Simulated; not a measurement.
**YbOs₃ in the AuCu3-type structure**

The computed numbers are results of PBE, scalar-relativistic (no spin polarisation) in a plane-wave PAW code at 420 eV, 8×8×8 k-mesh, Gaussian smearing of 0.05 eV; PAW files: the program's generated set soft_2.

```
CELL_PARAMETERS angstrom
4.01262 0.00000 0.00000
0.00000 4.01262 0.00000
0.00000 0.00000 4.01262
ATOMIC_POSITIONS crystal
Yb 0.00000 0.00000 0.00000
Os 0.00000 0.50000 0.50000
Os 0.50000 0.50000 0.00000
Os 0.50000 0.00000 0.50000
```

The cell came from substitution into a structure type; whether the compound takes it is for experiment to say.

The geometry was relaxed with PBE and stays fixed; the gap of the first row includes a band path, the others are on their meshes. A negative pressure means that the level wants a smaller cell.

```tsv
level	k-mesh	gap (eV)	P (GPa)	f electrons (Löwdin)	rough cost (core-min)
PBE	8×8×8	metal	0.0	13.43	–
r²SCAN	8×8×8, 500 eV	metal	-4.9	13.41	0.4
PBE with spin–orbit coupling	8×8×8	metal	0.6	13.37	2.1
LDA	8×8×8	metal	-13.9	13.43	0.13
PBEsol	8×8×8	metal	-8.9	13.42	0.12
```

Q: Give the gap and the pressure for HSE06 (6×6×6).

A: Gap zero (metallic), pressure -5.6 GPa; cost of the order of 2.6 core-minutes.

**Reading the ladder.**

To first order a pressure P at this geometry moves the equilibrium volume by ΔV/V ≈ P/B0, with B0 = 233 GPa from PBE's equation of state: r²SCAN −4.92/232.8 = −2.1 %, about 15.8 Å³/atom; PBEsol −8.91/232.8 = −3.8 %, about 15.5 Å³/atom; LDA −13.89/232.8 = −6.0 %, about 15.2 Å³/atom; HSE06 −5.57/232.8 = −2.4 %, about 15.8 Å³/atom (from 16.15). These are estimates, not relaxations.

The pressures rise from LDA over PBEsol to PBE. The gradient terms favour an uneven density and so weaken the binding; PBEsol's are smaller than PBE's, and LDA has none.

Without a U the 4f levels of Yb lie too near the Fermi level, so their share of the states there, and what hangs on it, is overstated. Spin polarisation wasn't allowed in this run, so with an open shell this may not be the ground state.

The hybrid's mesh is coarser. The hybrid's pressure is less tightly converged. Pressures are a third of the stress tensor's trace; costs are rough, on shared cores (Arm Neoverse V2).
